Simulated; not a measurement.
These are results of DFT PBE, scalar-relativistic, plane waves, PAW, not measurements. The screen uses 420 eV, coarse Γ-centred meshes (up to 0.6 Å⁻¹ on the start cell), Gaussian smearing of 0.15 eV, tolerances of 0.08 eV/Å and 0.8 GPa and 16 steps at most, with the symmetry of each start kept. Magnetic atoms start with parallel moments. Energies are free energies per atom, good to about 0.1 eV/atom between metallic cells, end volumes are rough, and groups of ends are read at 0.1 Å.

Two unrelaxed guesses for Ru2S3:

A.

Space group R-3m:H (No. 166). a = 5.634 Å, b = 5.634 Å, c = 10.858 Å, α = 90.00°, β = 90.00°, γ = 120.00°
```tsv
atom	site	symmetry	x	y	z
Ru	6c	3m	0.3333	0.6667	0.5470
S	9e	.2/m	0.1667	0.3333	0.3333
```

B.

Space group I4/mmm (No. 139). a = 4.426 Å, b = 4.426 Å, c = 9.893 Å, α = 90.00°, β = 90.00°, γ = 90.00°
```
atom  site  symmetry       x       y       z
  Ru    4e       4mm  0.0000  0.0000  0.2714
   S    2b     4/mmm  0.5000  0.5000  0.0000
   S    4d      -4m2  0.0000  0.5000  0.2500
```

Question: Compare their energies before and after the relaxation.

Answer: As given, B is lower by 0.69 eV/atom. Relaxed, B is lower by 0.78 eV/atom, so the order holds. A goes from R-3m at 19.9 Å³/atom to R-3m at 15.4 Å³/atom and gains 0.46 eV/atom. B goes from I4/mmm at 19.4 Å³/atom to I4/mmm at 23.6 Å³/atom and gains 0.55 eV/atom. The closest pair in A goes from Ru–Ru at 2.60 Å to Ru–S at 2.39 Å. The closest pair in B goes from Ru–S at 2.22 Å to Ru–S at 2.11 Å. At the end: counting S atoms around Ru (those within 1.25 times the shortest such distance or 1.15 times the sum of covalent radii; a plus sign parts nearer from farther groups), A has Ru 3+6 and B has Ru 1+4. The lowest end among all the guesses of this search lies 0.24 eV/atom under the better of the two.

The starting moments died out in these cells; another start or a finer mesh might hold them.

Time and hardware: of two of the runs behind this (PBE cell relaxation; inputs of 5 atoms), the shorter took 28 s of wall time and the longer 96 s, on one thread of Arm Neoverse V1. Launch command: `dft run input.yaml --threads 1 --pin off --max-ram 2560MiB --backend cpu --events-out ev --progress --plain --runs-dir out`. The hosts were shared, so the times are rough. The program was a development build.
